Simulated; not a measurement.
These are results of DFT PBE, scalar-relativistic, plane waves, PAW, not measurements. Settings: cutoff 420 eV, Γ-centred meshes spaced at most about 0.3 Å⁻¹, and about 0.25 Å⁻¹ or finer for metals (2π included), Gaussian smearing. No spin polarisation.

All energies are static (0 K, no zero-point motion).

Two forms of Si2P3 were relaxed alike.

A.

```
Si P
1.0
     3.46576    0.00000    0.00000
    -1.73288    3.00143    0.00000
     0.00000    0.00000    7.77389
Si P
2 3
Direct
  0.33333 0.66667 0.20042
  0.66667 0.33333 0.79958
  0.00000 0.00000 0.00000
  0.33333 0.66667 0.64491
  0.66667 0.33333 0.35509
```

B.

```
Si P
1.0
     3.49695    0.00000    0.00000
    -1.74847    3.02845    0.00000
     0.00000    0.00000   22.84074
Si P
4 6
Direct
  0.66667 0.33333 0.36523
  0.66667 0.33333 0.26244
  0.33333 0.66667 0.63477
  0.33333 0.66667 0.73756
  0.33333 0.66667 0.02626
  0.66667 0.33333 0.97374
  0.33333 0.66667 0.41011
  0.00000 0.00000 0.21755
  0.66667 0.33333 0.58989
  0.00000 0.00000 0.78245
```

Question: Which would you expect to be lower, and how large is the difference?

Answer: B is lower, by 224 meV/atom. A has space group P-3m1 (No. 164), 16.2 Å³/atom and no gap on its mesh; B has space group P-3m1 (No. 164), 24.2 Å³/atom and a gap of 1.10 eV. Counting P atoms around Si (those within 1.25 times the shortest such distance or 1.15 times the sum of covalent radii), A has Si 6 and B has Si 3. B holds Si–Si pairs (shortest 2.35 Å) and P–P nets (shortest 2.35 Å); in A the shortest Si–Si distance is 3.47 Å and the shortest P–P distance is 3.01 Å. In A, around Si lie 3 P at 2.33 Å and 3 P at 2.54 Å; around P on a site of symmetry -3m lie 6 Si at 2.54 Å; P on a site of symmetry 3m has 3 Si at 2.33 Å. In B, around Si on its first site lie 3 P at 2.26 Å and 1 Si at 2.35 Å; around Si on its second site lie 3 P at 2.26 Å and 1 Si at 2.35 Å; P on its first site is surrounded by 3 P at 2.35 Å; 2 more sites not described. Both come from invented guesses.

Weakly bound directions are ill-defined at this level, which has no dispersion term (P-3m1 at 16.2 Å³/atom, P-3m1 at 24.2 Å³/atom), and this can change margins and order among such cells. Kohn–Sham gaps at this level usually fall short of measured ones. In P-3m1 at 16.2 Å³/atom an odd number of electrons in the primitive cell allows no gap without spin; a larger cell or a magnetic state could open one. Cells relaxed within their symmetry can be saddle points.
